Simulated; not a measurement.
## Gaps and volumes of ordered (Si,Ge)O2 (monoclinic HfO2)

Small ordered supercells, each relaxed with r2SCAN in a plane-wave code; x is the share of Ge. They stand for particular orderings, not for the random alloy. All cells are spin-unpolarised, without nuclear motion, and some may be hypothetical.

- Si3GeO8 (P2, 12 atoms): it is monoclinic, P2 (No. 3); conventional cell a = 4.132 Å, b = 5.105 Å, c = 4.555 Å, β = 90.6°, 8.01 Å³ an atom. Si has 6 O at 1.76–1.80 Å; Si has 6 O at 1.77–1.84 Å; Si has 6 O at 1.75–1.84 Å; Ge has 6 O at 1.85–1.92 Å; O has 2 Si at 1.76–1.77 Å and 1 Ge at 1.92 Å; O has 3 Si at 1.78–1.84 Å; O has 2 Si at 1.77–1.84 Å and 1 Ge at 1.85 Å; O has 2 Si at 1.75–1.80 Å and 1 Ge at 1.85 Å.
- SiGeO4 (P2_12_12, 12 atoms): the symmetry is P2_12_12 (No. 18, orthorhombic); a = 4.185 Å, b = 4.628 Å, c = 5.187 Å in the conventional setting, 8.37 Å³ an atom. Around Si lie 6 O at 1.77–1.82 Å; around Ge lie 6 O at 1.84–1.93 Å; around O lie 2 Si at 1.77–1.81 Å and 1 Ge at 1.93 Å; around O lie 1 Si at 1.82 Å and 2 Ge at 1.84–1.86 Å.
- SiGeO4 (P2/c, 12 atoms): the symmetry is P2/c (No. 13, monoclinic); a = 4.198 Å, b = 5.180 Å, c = 4.619 Å, β = 91.2° in the conventional setting, 8.37 Å³ an atom. Around Si lie 6 O at 1.76–1.82 Å; around Ge lie 6 O at 1.86–1.95 Å; around O lie 1 Si at 1.76 Å and 2 Ge at 1.86–1.95 Å; around O lie 2 Si at 1.78–1.82 Å and 1 Ge at 1.87 Å.
- SiGeO4 (Pnc2, 12 atoms): it is orthorhombic, Pnc2 (No. 30); conventional cell a = 4.631 Å, b = 4.193 Å, c = 5.176 Å, 8.38 Å³ an atom. Around Si lie 6 O at 1.75–1.86 Å; around Ge lie 6 O at 1.85–1.90 Å; around O lie 2 Si at 1.78–1.86 Å and 1 Ge at 1.88 Å; around O lie 1 Si at 1.75 Å and 2 Ge at 1.85–1.90 Å.

d is direct, i indirect.

| cell | x | volume (Å³/atom) | gap, PBE (eV) | gap, r2SCAN (eV) | gap, HSE06 (eV) |
| --- | --- | --- | --- | --- | --- |
| Si3GeO8 (P2, 12 atoms) | 0.250 | 8.01 | 4.40 d (Γ) | 5.21 d (Γ) | 6.40 d (Γ) |
| SiGeO4 (P2_12_12, 12 atoms) | 0.500 | 8.37 | 3.54 d (Γ) | 4.31 d (Γ) | 5.49 d (Γ) |
| SiGeO4 (P2/c, 12 atoms) | 0.500 | 8.37 | 3.51 d (Γ) | 4.28 i (Γ–Z (0.19) → Γ) | 5.47 d (Γ) |
| SiGeO4 (Pnc2, 12 atoms) | 0.500 | 8.38 | 3.52 d (Γ) | 4.28 d (Γ) | 5.47 d (Γ) |

Q: Which of the orderings at x = 0.500 has the lowest r2SCAN energy?

A: SiGeO4 (P2/c, 12 atoms); above it SiGeO4 (Pnc2, 12 atoms) by 15, SiGeO4 (P2_12_12, 12 atoms) by 19 meV an atom.

Spin-orbit coupling is left out.

Where an edge lies off the special points, it is a point of the mesh or the k point where a search put PBE's edge or least direct gap, reused for the other functionals, whose own edges may lie a little apart.

The meshes of the hybrids are coarse, so their gaps aren't converged to the digits shown.

Wall time of the runs with 12 atoms in the input: PBE band structure (4 runs), 2.6 to 13 s each; r2SCAN single point (4 runs), 2.9 to 15 s each; r2SCAN relaxation (4 runs), 6.4 to 27 s each; PBE relaxation (4 runs), 29 to 58 s each; HSE06 single point (4 runs), 45 to 71 s each. They ran on one NVIDIA H100 GPU, with 2 threads of AMD EPYC 7R13 (Zen 3). This isn't a like-for-like benchmark. The hosts were shared, and the program was a development build.
